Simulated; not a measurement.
An ordered 6-atom cell of In₃AsN₂ on the zincblende lattice, 6 atoms and 64 valence electrons in a cell of about 116 Å³, was run 6 times, each time on 4 threads of Arm Neoverse V1, on a shared host. The times are single readings and vary with the host's load.

```json
{"run": "relaxation, PBE", "k mesh": "12×12×4", "irreducible k": "69", "cutoff (eV)": "420", "plane waves": "2361", "bands": "39", "SCF iterations": "68", "wall time": "73 s", "peak host memory (GiB)": "0.58"}
{"run": "relaxation, r2SCAN", "k mesh": "12×12×4", "irreducible k": "69", "cutoff (eV)": "500", "plane waves": "2891", "bands": "39", "SCF iterations": "43", "wall time": "93 s", "peak host memory (GiB)": "0.84"}
{"run": "bands, PBE", "k mesh": "12×12×4", "irreducible k": "69", "cutoff (eV)": "420", "plane waves": "2263", "bands": "37", "SCF iterations": "7", "wall time": "?", "peak host memory (GiB)": "?"}
{"run": "single point, r2SCAN", "k mesh": "12×12×4", "irreducible k": "69", "cutoff (eV)": "500", "plane waves": "2891", "bands": "37", "SCF iterations": "9", "wall time": "?", "peak host memory (GiB)": "?"}
{"run": "single point, HSE06", "k mesh": "6×6×2", "irreducible k": "14", "cutoff (eV)": "420", "plane waves": "2263", "bands": "37", "SCF iterations": "28", "wall time": "?", "peak host memory (GiB)": "?"}
{"run": "single point, PBE+SOC", "k mesh": "12×12×4", "irreducible k": "69", "cutoff (eV)": "420", "plane waves": "2263", "bands": "74", "SCF iterations": "11", "wall time": "72 s", "peak host memory (GiB)": "1.6"}
```

Task: Estimate the missing times and memories.

Result:
```json
{"run": "bands, PBE", "wall time": "14 s", "peak host memory (GiB)": "0.55"}
{"run": "single point, r2SCAN", "wall time": "21 s", "peak host memory (GiB)": "0.79"}
{"run": "single point, HSE06", "wall time": "2.1 min", "peak host memory (GiB)": "2.3"}
```

Only the levels marked +SOC include spin-orbit coupling.
